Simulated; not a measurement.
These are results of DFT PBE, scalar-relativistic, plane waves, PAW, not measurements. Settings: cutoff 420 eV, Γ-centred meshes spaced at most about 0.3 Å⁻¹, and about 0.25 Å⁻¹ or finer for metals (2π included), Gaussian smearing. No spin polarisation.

All energies are static (0 K, no zero-point motion).

Question: Order these relaxed structures of Rb₄O by energy, lowest first, with the energy over the lowest of them.
A.

```xyz
5
Lattice="6.1707 0.0000 0.0000 0.0000 6.1707 0.0000 0.0000 0.0000 6.1707" Properties=species:S:1:pos:R:3 pbc="T T T"
Rb    0.0000    3.0853    3.0853
Rb    3.0853    0.0000    3.0853
Rb    3.0853    3.0853    0.0000
Rb    0.0000    0.0000    0.0000
O     3.0853    3.0853    3.0853
```

B.

```xyz
5
Lattice="-5.7560 5.7560 1.9058 5.7560 -5.7560 1.9058 5.7560 5.7560 -1.9058" Properties=species:S:1:pos:R:3 pbc="T T T"
Rb    2.3519    0.0000    1.9058
Rb    0.0000    2.3519    1.9058
Rb    5.7560    3.4041    0.0000
Rb    3.4041    5.7560    0.0000
O     0.0000    0.0000    0.0000
```

C.

```xyz
5
Lattice="7.6642 0.0000 0.0000 -3.8321 6.6374 0.0000 0.0000 0.0000 5.3396" Properties=species:S:1:pos:R:3 pbc="T T T"
Rb    3.8321    0.0000    0.0000
Rb   -1.9160    3.3187    0.0000
Rb    1.9160    3.3187    0.0000
Rb    0.0000    0.0000    2.6698
O     0.0000    0.0000    0.0000
```

Answer: B (0 meV/atom), A (47 meV/atom), C (226 meV/atom). Forms: B I4/mmm; A Pm-3m; C P6/mmm. Counting Rb atoms around O (those within 1.25 times the shortest such distance or 1.15 times the sum of covalent radii): B has O 8; A has O 6; C has O 2. All come from invented guesses. The lowest form computed isn't among them: it has space group I-43m (No. 217), 68.8 Å³/atom and lies 119 meV/atom below the best shown.

A magnetic state wasn't ruled out in cells without spin, among them I4/mmm, Pm-3m, P6/mmm. Cells relaxed within their symmetry can be saddle points. Some candidate types were left out of the draw beforehand, so a known form may be missing.
